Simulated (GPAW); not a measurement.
# free-standing triangular Fe monolayer, spacing 2.52 A: cost and accuracy of the smearing

Aim: see how far moments and order energies of free-standing triangular Fe monolayer, spacing 2.52 A move with the smearing, and what each rung costs.

Calculated with GPAW 26.7.0; revPBE; plane waves with GPAW's PAW setups, scalar-relativistic.

### Step 1. The starting structure

The cell holds 1 atom: 1 Fe. Its edges and angles: a = 2.520 Å, b = 2.520 Å, c = 14.000 Å, α = 90.0°, β = 90.0°, γ = 120.0°. model lattice. Vacuum lies along c.

### Step 2. Rung 1 (width 0.4 eV), start ferro +

A wide smearing converges easily but acts like a high temperature on the moments; each rung narrows it.

order1.py

```python
import json
import numpy as np
from ase import Atoms
from ase.parallel import paropen, parprint
from gpaw import GPAW

atoms = Atoms(['Fe'],
    cell=[[2.52, 0.0, 0.0],
         [-1.26, 2.182384, 0.0],
         [0.0, 0.0, 14.0]],
    scaled_positions=[[0.0, 0.0, 0.5]],
    pbc=True,
    magmoms=[2.8])
atoms.calc = GPAW(mode={'name': 'pw', 'ecut': 550},
    xc='revPBE',
    kpts={'size': (12, 12, 1), 'gamma': True},
    occupations={'name': 'fermi-dirac', 'width': 0.4},
    convergence={'density': 1e-05, 'energy': 1e-05},
    maxiter=200,
    symmetry={'tolerance': 1e-4},
    txt='order1.txt')
e = atoms.get_potential_energy(force_consistent=True)
res = {'free_energy': e, 'energy_sigma0': atoms.get_potential_energy(), 'fermi_energy': atoms.calc.get_fermi_level()}
res['moments'] = atoms.get_magnetic_moments().tolist()
res['total'] = atoms.get_magnetic_moment()
parprint('site moments (muB):', np.round(res['moments'], 3))
parprint(f"total moment: {res['total']:.3f} muB")
parprint(f'free energy: {e:.6f} eV')
atoms.calc.write('order1.gpw')
with paropen('results.json', 'w') as f:
    json.dump(res, f)
```

Launch:

```
$ OMP_NUM_THREADS=1 python3 order1.py > order1.log
```

Numbers of over 12 decimals in the logs are rounded to 6 here.

What it wrote:

```text
site moments (muB): [2.611]
total moment: 2.744 muB
free energy: -7.622192 eV

--- order1.txt ---
Input parameters:
  mode=PW(ecut=550),
  convergence={'density': 1e-05, 'energy': 1e-05},
  kpts=MonkhorstPack(size=(12, 12, 1), gamma=True),
  maxiter=200,
  occupations=Occupations(name='fermi-dirac', width=0.4),
  symmetry=Symmetry(tolerance=0.0001),
  xc=XC(name='revPBE')

Diagonalizing LCAO Hamiltonian
Converting LCAO to pw mode

       Fe

Atoms  # Å, Bohr magnetons
|   | symbol |        x |        y |        z |    initial magnetic moments |
|---|--------|----------|----------|----------|-----------------------------|
| 0 |     Fe | 0.000000 | 0.000000 | 7.000000 | ( 0.0000,  0.0000,  2.8000) |

Unit cell  # Å
| periodic |         x |        y |         z |   lengths |     angles |
|----------|-----------|----------|-----------|-----------|------------|
|      yes |  2.520000 | 0.000000 |  0.000000 |  2.520000 |  90.000000 |
|      yes | -1.260000 | 2.182384 |  0.000000 |  2.520000 |  90.000000 |
|      yes |  0.000000 | 0.000000 | 14.000000 | 14.000000 | 120.000000 |

Number of symmetries: 24

BZ-sampling:
  Number of BZ points: 144
  Number of IBZ points: 19

  Monkhorst-Pack size: [12, 12, 1]
  Monkhorst-Pack shift: [0.041667, 0.041667, 0.0]

Plane wave coefficients: 2277
Cutoff: 550.0 eV

Spin-components: 2 (collinear spins)
Bands:           9
Projectors:      6
Spin-degeneracy: 1
Datatype:        complex128

Parallelization:
  kpt:    1
  domain: 1
  band:   1

Density:
  Valence electrons: 8.0
  Components: 2
  Grid points: [14 14 80]
  Charge: 0.0  # |e|

Potential:
  Grid points: [14 14 80]

[... setups left out ...]
Reference energy: -34623.248058  # eV

eigensolver:
  PPCG
  Converge bands: occupied
  niter=2

density mixing:
  MSR1-Mixer
  Pratt-step length: 0.05
  Maximum mixing coefficient: 0.75
  Old densities: 10
  SVD Regularization: 0.005
  Good broyden scale: 1.0
  Trust region scale: 1.0
  Backstep threshold: 4.0
  History deletion threshold: 6.0
  Fourier metric: weight=20.0, sigma=0.015

occupation numbers:
  Fermi-Dirac:
    width: 0.4000  # eV

poisson solver:
  ecut: 4400.0  # eV

xc functional:
  name: revPBE with 2 nearest neighbor stencil

convergence criteria:
- Maximum integral of absolute [dens]ity change: 1e-05 electrons / valence electron
- Maximum [total energy] change in last 3 cyles: 1e-05 eV / valence electron
- Maximum integral of absolute [eigenst]ate change: 4e-08 eV^2 / valence electron
maximum number of iterations: 200

SCF iterations
|iter     |      energy | eigst |  dens |  magmom |
|---------|-------------|-------|-------|---------|
|iter:   1|       0s |   -7.390048 | +0.26 |       |  +2.8052|
|iter:   2|       0s |   -7.304627 | -1.51 | -0.80 |  +2.8033|
|iter:   3|       1s |   -7.126476 | -1.43 | -0.85 |  +2.7906|
|iter:   4|       2s |   -7.138326 | -2.14 | -1.24 |  +2.7699|
|iter:   5|       2s |   -7.151468 | -2.75 | -1.53 |  +2.7556|
|iter:   6|       3s |   -7.167009 | -2.78 | -1.80 |  +2.7377|
|iter:   7|       3s |   -7.167849 | -3.80 | -2.45 |  +2.7391|
|iter:   8|       4s |   -7.169282 | -4.31 | -2.66 |  +2.7402|
|iter:   9|       5s |   -7.169264 | -5.50 | -3.11 |  +2.7416|
|iter:  10|       5s |   -7.169487 | -6.08 | -3.56 |  +2.7432|
|iter:  11|       6s |   -7.169434 | -6.68 | -3.82 |  +2.7437|
|iter:  12|       6s |   -7.169422c| -7.41c| -4.49 |  +2.7438|
|iter:  13|       7s |   -7.169419c| -7.83c| -5.04c|  +2.7438|

Converged in 13 steps
Energy contributions relative to reference atoms: (reference = -34623.248058)

Energy contributions:
  Kinetic:          10.082076
  Coulomb:          -8.374054
  Zero:              0.010504
  External:          0.000000
  Xc:               -8.435172
  Entropy:          -0.905545
  Spinorbit:         0.000000
  ----------------------------
  Free energy:      -7.622192
  Extrapolated:     -7.169419

dipole moment: (-3.059672, -5.299507, -0.000069)  # |e|*Ang

Total magnetic moment: (0.000000, 0.000000, 2.743850)

Local magnetic moments
|        x |        y |        z |
|----------|----------|----------|
| 0.000000 | 0.000000 | 2.611067 |  # Fe   0

Fermi level: -2.216
Eigenvalues  # (at kpt = [-0.000, -0.000, 0.000])
| band index |      eig [eV] | occ [0-1] |      eig [eV] | occ [0-1] |
|------------|---------------|-----------|---------------|-----------|
|          0 |        -8.177 |     1.000 |        -7.572 |     1.000 |
|          1 |        -5.070 |     0.999 |        -2.555 |     0.700 |
|          2 |        -4.401 |     0.996 |        -2.043 |     0.393 |
|          3 |        -4.401 |     0.996 |        -2.042 |     0.393 |
|          4 |        -3.389 |     0.949 |        -1.832 |     0.277 |
|          5 |        -3.389 |     0.949 |        -0.538 |     0.015 |
|          6 |        -2.173 |     0.473 |        -0.538 |     0.015 |
|          7 |         1.782 |     0.000 |         1.855 |     0.000 |
|          8 |         2.750 |     0.000 |         2.745 |     0.000 |

No gap
No difference between direct/indirect transitions
```

Wall time 10 s (1 MPI rank of Intel Xeon Platinum 8559C (Emerald Rapids), shared host); peak memory 0.18 GiB.

Read from the output:

| Quantity | Value |
| --- | --- |
| magnetization | 2.744 μB |
| final state | ferromagnetic |
| largest moment | 2.611 μB |

After 13 cycles the largest moment stands at 2.61 μB.

### Step 3. Rung 1 (width 0.4 eV), start antiferro q=(0,1/2,0) +-

The second start gives the energy difference between the two end states, the quantity that is followed up the ladder. Its q is in fractions of the reciprocal vectors of the first run's cell.

order2.py is the script of step 2 with these lines changed:

```diff
@@ -6,12 +6,13 @@
 
-atoms = Atoms(['Fe'],
+atoms = Atoms(['Fe', 'Fe'],
     cell=[[2.52, 0.0, 0.0],
-         [-1.26, 2.182384, 0.0],
+         [-2.52, 4.364768, 0.0],
          [0.0, 0.0, 14.0]],
-    scaled_positions=[[0.0, 0.0, 0.5]],
+    scaled_positions=[[0.0, 0.0, 0.5],
+         [0.0, 0.5, 0.5]],
     pbc=True,
-    magmoms=[2.8])
+    magmoms=[2.8, -2.8])
 atoms.calc = GPAW(mode={'name': 'pw', 'ecut': 550},
     xc='revPBE',
-    kpts={'size': (12, 12, 1), 'gamma': True},
+    kpts={'size': (12, 6, 1), 'gamma': True},
     occupations={'name': 'fermi-dirac', 'width': 0.4},
@@ -20,3 +21,3 @@
     symmetry={'tolerance': 1e-4},
-    txt='order1.txt')
+    txt='order2.txt')
 e = atoms.get_potential_energy(force_consistent=True)
@@ -28,3 +29,3 @@
 parprint(f'free energy: {e:.6f} eV')
-atoms.calc.write('order1.gpw')
+atoms.calc.write('order2.gpw')
 with paropen('results.json', 'w') as f:
```

Launch:

```
$ OMP_NUM_THREADS=1 python3 order2.py > order2.log
```

What it wrote:

```text
site moments (muB): [ 2.472 -2.472]
total moment: -0.000 muB
free energy: -15.177684 eV

--- order2.txt ---
Input parameters:
  mode=PW(ecut=550),
  convergence={'density': 1e-05, 'energy': 1e-05},
  kpts=MonkhorstPack(size=(12, 6, 1), gamma=True),
  maxiter=200,
  occupations=Occupations(name='fermi-dirac', width=0.4),
  symmetry=Symmetry(tolerance=0.0001),
  xc=XC(name='revPBE')

Diagonalizing LCAO Hamiltonian
Converting LCAO to pw mode

         Fe
          Fe

Atoms  # Å, Bohr magnetons
|   | symbol |         x |        y |        z |    initial magnetic moments |
|---|--------|-----------|----------|----------|-----------------------------|
| 0 |     Fe |  0.000000 | 0.000000 | 7.000000 | ( 0.0000,  0.0000,  2.8000) |
| 1 |     Fe | -1.260000 | 2.182384 | 7.000000 | ( 0.0000,  0.0000, -2.8000) |

Number of symmetries: 4

BZ-sampling:
  Number of BZ points: 72
  Number of IBZ points: 38

  Monkhorst-Pack size: [12, 6, 1]
  Monkhorst-Pack shift: [0.041667, 0.083333, 0.0]

Plane wave coefficients: 4536
Cutoff: 550.0 eV

Spin-components: 2 (collinear spins)
Bands:           14
Projectors:      12
Spin-degeneracy: 1
Datatype:        complex128

Parallelization:
  kpt:    1
  domain: 1
  band:   1

Density:
  Valence electrons: 16.0
  Components: 2
  Grid points: [14 28 80]
  Charge: 0.0  # |e|

Potential:
  Grid points: [14 28 80]

[... setups left out ...]
Reference energy: -69246.496115  # eV

convergence criteria:
- Maximum integral of absolute [dens]ity change: 1e-05 electrons / valence electron
- Maximum [total energy] change in last 3 cyles: 1e-05 eV / valence electron
[...]
|iter:  12|      38s |  -14.128030c| -6.66 | -3.50 |  +0.0000|
|iter:  13|      42s |  -14.128011c| -7.32 | -4.25 |  -0.0000|
|iter:  14|      44s |  -14.127997c| -7.57c| -4.69 |  +0.0000|
|iter:  15|      46s |  -14.127996c| -8.00c| -4.95 |  -0.0000|
|iter:  16|      48s |  -14.127995c| -8.27c| -5.26c|  -0.0000|

Converged in 16 steps
Energy contributions relative to reference atoms: (reference = -69246.496115)

Energy contributions:
  Kinetic:          17.187498
  Coulomb:         -14.328142
  Zero:              0.027287
  External:          0.000000
  Xc:              -15.964950
  Entropy:          -2.099378
  Spinorbit:         0.000000
  ----------------------------
  Free energy:     -15.177684
  Extrapolated:    -14.127995

dipole moment: (-6.132248, -10.621409, -0.000137)  # |e|*Ang

Total magnetic moment: (0.000000, 0.000000, -0.000001)

Local magnetic moments
|        x |        y |         z |
|----------|----------|-----------|
| 0.000000 | 0.000000 |  2.472201 |  # Fe   0
| 0.000000 | 0.000000 | -2.472202 |  # Fe   1

Fermi level: -2.182
Eigenvalues  # (at kpt = [-0.000, 0.000, 0.000])
| band index |      eig [eV] | occ [0-1] |      eig [eV] | occ [0-1] |
|------------|---------------|-----------|---------------|-----------|
|          0 |        -7.934 |     1.000 |        -7.934 |     1.000 |
|          1 |        -5.848 |     1.000 |        -5.848 |     1.000 |
|          2 |        -4.996 |     0.999 |        -4.996 |     0.999 |
|          3 |        -4.754 |     0.998 |        -4.754 |     0.998 |
|          4 |        -3.907 |     0.987 |        -3.907 |     0.987 |
[...]
|         10 |        -0.958 |     0.045 |        -0.958 |     0.045 |
|         11 |        -0.686 |     0.023 |        -0.686 |     0.023 |
|         12 |        -0.249 |     0.008 |        -0.249 |     0.008 |
|         13 |         1.830 |     0.000 |         1.830 |     0.000 |

No gap
No difference between direct/indirect transitions
```

It took 55 s on 1 MPI rank; peak memory 0.32 GiB.

Read from the output:

| Property | Result |
| --- | --- |
| magnetization | 0 μB |
| final state | antiferromagnetic |
| largest moment | 2.472 μB |

This start lies +33.3 meV a seeded atom from the first; its largest moment is 2.47 μB.

### Step 4. Rung 2 (width 0.2 eV), start ferro +

order1.py is the script of step 2 with these lines changed:

```diff
@@ -16,3 +16,3 @@
     kpts={'size': (12, 12, 1), 'gamma': True},
-    occupations={'name': 'fermi-dirac', 'width': 0.4},
+    occupations={'name': 'fermi-dirac', 'width': 0.2},
     convergence={'density': 1e-05, 'energy': 1e-05},
```

Launch:

```
$ OMP_NUM_THREADS=1 python3 order1.py > order1.log
```

What it wrote:

```text
site moments (muB): [2.752]
total moment: 2.846 muB
free energy: -7.300855 eV

--- order1.txt ---
Input parameters:
  mode=PW(ecut=550),
  convergence={'density': 1e-05, 'energy': 1e-05},
  kpts=MonkhorstPack(size=(12, 12, 1), gamma=True),
  maxiter=200,
  occupations=Occupations(name='fermi-dirac', width=0.2),
  symmetry=Symmetry(tolerance=0.0001),
  xc=XC(name='revPBE')

Diagonalizing LCAO Hamiltonian
[...]
|          3 |        -4.356 |     1.000 |        -1.848 |     0.190 |
|          4 |        -3.377 |     0.998 |        -1.825 |     0.173 |
|          5 |        -3.377 |     0.998 |        -0.436 |     0.000 |
|          6 |        -2.105 |     0.459 |        -0.436 |     0.000 |
|          7 |         1.800 |     0.000 |         1.846 |     0.000 |
|          8 |         2.785 |     0.000 |         2.727 |     0.000 |

No gap
No difference between direct/indirect transitions


[key lines of the parts left out:]
Free energy:      -7.300855
Converged in 13 steps
dipole moment: (-3.059526, -5.299254, -0.000069)  # |e|*Ang
Fermi level: -2.138
```

Wall time 10 s (1 MPI rank); peak memory 0.18 GiB.

Read from the output:

```yaml
magnetization: 2.846 μB
final_state: ferromagnetic
largest_moment: 2.752 μB
```

The largest moment moves by +0.14 μB from rung 1, at 1.0 times its CPU time.

### Step 5. Rung 2 (width 0.2 eV), start antiferro q=(0,1/2,0) +-

order2.py is the script of step 3 with these lines changed:

```diff
@@ -17,3 +17,3 @@
     kpts={'size': (12, 6, 1), 'gamma': True},
-    occupations={'name': 'fermi-dirac', 'width': 0.4},
+    occupations={'name': 'fermi-dirac', 'width': 0.2},
     convergence={'density': 1e-05, 'energy': 1e-05},
```

Launch:

```
$ OMP_NUM_THREADS=1 python3 order2.py > order2.log
```

What it wrote:

```text
site moments (muB): [ 2.605 -2.605]
total moment: 0.000 muB
free energy: -14.363879 eV

--- order2.txt ---
Input parameters:
  mode=PW(ecut=550),
  convergence={'density': 1e-05, 'energy': 1e-05},
  kpts=MonkhorstPack(size=(12, 6, 1), gamma=True),
  maxiter=200,
  occupations=Occupations(name='fermi-dirac', width=0.2),
  symmetry=Symmetry(tolerance=0.0001),
  xc=XC(name='revPBE')

Diagonalizing LCAO Hamiltonian
[...]
|          3 |        -4.944 |     1.000 |        -4.944 |     1.000 |
|          4 |        -3.890 |     1.000 |        -3.890 |     1.000 |
[...]
|         10 |        -1.009 |     0.005 |        -1.009 |     0.005 |
|         11 |        -0.600 |     0.001 |        -0.600 |     0.001 |
|         12 |        -0.181 |     0.000 |        -0.181 |     0.000 |
|         13 |         1.826 |     0.000 |         1.826 |     0.000 |

No gap
No difference between direct/indirect transitions


[key lines of the parts left out:]
Free energy:     -14.363879
Converged in 17 steps
dipole moment: (-6.142085, -10.638446, -0.000137)  # |e|*Ang
Fermi level: -2.079
```

Elapsed: 57 s, on 1 MPI rank; peak memory 0.32 GiB.

Numbers from this step:

| Item | Value |
| --- | --- |
| magnetization | 0 μB |
| final state | antiferromagnetic |
| largest moment | 2.605 μB |

This start lies +118.9 meV a seeded atom from the first, a change of +85.6 meV since rung 1; its largest moment is 2.60 μB.

### Step 6. Rung 3 (width 0.1 eV), start ferro +

order1.py is the script of step 4 with these lines changed:

```diff
@@ -16,3 +16,3 @@
     kpts={'size': (12, 12, 1), 'gamma': True},
-    occupations={'name': 'fermi-dirac', 'width': 0.2},
+    occupations={'name': 'fermi-dirac', 'width': 0.1},
     convergence={'density': 1e-05, 'energy': 1e-05},
```

Launch:

```
$ OMP_NUM_THREADS=1 python3 order1.py > order1.log
```

What it wrote:

```text
site moments (muB): [2.765]
total moment: 2.849 muB
free energy: -7.230799 eV

--- order1.txt ---
Input parameters:
  mode=PW(ecut=550),
  convergence={'density': 1e-05, 'energy': 1e-05},
  kpts=MonkhorstPack(size=(12, 12, 1), gamma=True),
  maxiter=200,
  occupations=Occupations(name='fermi-dirac', width=0.1),
  symmetry=Symmetry(tolerance=0.0001),
  xc=XC(name='revPBE')

Diagonalizing LCAO Hamiltonian
[...]
|          3 |        -4.318 |     1.000 |        -1.792 |     0.038 |
|          4 |        -3.340 |     1.000 |        -1.791 |     0.038 |
|          5 |        -3.340 |     1.000 |        -0.412 |     0.000 |
|          6 |        -2.078 |     0.410 |        -0.412 |     0.000 |
|          7 |         1.808 |     0.000 |         1.845 |     0.000 |
|          8 |         2.799 |     0.000 |         2.724 |     0.000 |

No gap
No difference between direct/indirect transitions


[key lines of the parts left out:]
Free energy:      -7.230799
Converged in 13 steps
dipole moment: (-3.058859, -5.298099, -0.000069)  # |e|*Ang
Fermi level: -2.115
```

The job ended after 10 s (1 MPI rank; peak memory 0.18 GiB).

This step gave:

```
magnetization  : 2.849 μB
final state    : ferromagnetic
largest moment : 2.765 μB
```

The largest moment moves by +0.01 μB from rung 2, at 1.00 times its CPU time.

### Step 7. Rung 3 (width 0.1 eV), start antiferro q=(0,1/2,0) +-

order2.py is the script of step 5 with these lines changed:

```diff
@@ -17,3 +17,3 @@
     kpts={'size': (12, 6, 1), 'gamma': True},
-    occupations={'name': 'fermi-dirac', 'width': 0.2},
+    occupations={'name': 'fermi-dirac', 'width': 0.1},
     convergence={'density': 1e-05, 'energy': 1e-05},
```

Launch:

```
$ OMP_NUM_THREADS=1 python3 order2.py > order2.log
```

What it wrote:

```text
site moments (muB): [ 2.652 -2.652]
total moment: 0.000 muB
free energy: -14.165121 eV

--- order2.txt ---
Input parameters:
  mode=PW(ecut=550),
  convergence={'density': 1e-05, 'energy': 1e-05},
  kpts=MonkhorstPack(size=(12, 6, 1), gamma=True),
  maxiter=200,
  occupations=Occupations(name='fermi-dirac', width=0.1),
  symmetry=Symmetry(tolerance=0.0001),
  xc=XC(name='revPBE')

Diagonalizing LCAO Hamiltonian
[...]
|          3 |        -5.039 |     1.000 |        -5.039 |     1.000 |
|          4 |        -3.918 |     1.000 |        -3.918 |     1.000 |
[...]
|         10 |        -1.083 |     0.000 |        -1.083 |     0.000 |
|         11 |        -0.619 |     0.000 |        -0.619 |     0.000 |
|         12 |        -0.185 |     0.000 |        -0.185 |     0.000 |
|         13 |         1.826 |     0.000 |         1.826 |     0.000 |

No gap
No difference between direct/indirect transitions


[key lines of the parts left out:]
Free energy:     -14.165121
Converged in 16 steps
dipole moment: (-6.146768, -10.646557, -0.000137)  # |e|*Ang
Fermi level: -2.078
```

It took 56 s on 1 MPI rank; peak memory 0.32 GiB.

This step gave:

```yaml
magnetization: 0 μB
final_state: antiferromagnetic
largest_moment: 2.652 μB
```

This start lies +148.2 meV a seeded atom from the first, a change of +29.3 meV since rung 2; its largest moment is 2.65 μB.

### Step 8. Rung 4 (width 0.05 eV), start ferro +

order1.py is the script of step 6 with these lines changed:

```diff
@@ -16,3 +16,3 @@
     kpts={'size': (12, 12, 1), 'gamma': True},
-    occupations={'name': 'fermi-dirac', 'width': 0.1},
+    occupations={'name': 'fermi-dirac', 'width': 0.05},
     convergence={'density': 1e-05, 'energy': 1e-05},
```

Launch:

```
$ OMP_NUM_THREADS=1 python3 order1.py > order1.log
```

What it wrote:

```text
site moments (muB): [2.766]
total moment: 2.851 muB
free energy: -7.214783 eV

--- order1.txt ---
Input parameters:
  mode=PW(ecut=550),
  convergence={'density': 1e-05, 'energy': 1e-05},
  kpts=MonkhorstPack(size=(12, 12, 1), gamma=True),
  maxiter=200,
  occupations=Occupations(name='fermi-dirac', width=0.05),
  symmetry=Symmetry(tolerance=0.0001),
  xc=XC(name='revPBE')

Diagonalizing LCAO Hamiltonian
[...]
|          3 |        -4.308 |     1.000 |        -1.778 |     0.001 |
|          4 |        -3.323 |     1.000 |        -1.777 |     0.001 |
|          5 |        -3.323 |     1.000 |        -0.405 |     0.000 |
|          6 |        -2.074 |     0.337 |        -0.405 |     0.000 |
|          7 |         1.810 |     0.000 |         1.847 |     0.000 |
|          8 |         2.801 |     0.000 |         2.726 |     0.000 |

No gap
No difference between direct/indirect transitions


[key lines of the parts left out:]
Free energy:      -7.214783
Converged in 13 steps
dipole moment: (-3.058364, -5.297242, -0.000069)  # |e|*Ang
Fermi level: -2.108
```

Wall time 10 s (1 MPI rank); peak memory 0.18 GiB.

Read from the output:

```
magnetization  : 2.851 μB
final state    : ferromagnetic
largest moment : 2.766 μB
```

The largest moment is that of rung 3, at 0.99 times its CPU time.

[end of part 1 of 2]

[Logs and program files are shortened in this print: banners, set-up blocks, solver, clock and traceback lines can be left out without a mark of their own.]

[Logs are printed without paths, hosts, clocks, repeated set-up lines and the standing remarks that a program may print on its own settings, such as how far it seeks lower states.]

[Hosts, paths, dates, database ids (printed as entryN), source tags and the programs' standing remarks are cut or masked in the printed files.]

[Where a cell is said to come from a database of computed structures, the database is the Materials Project.]
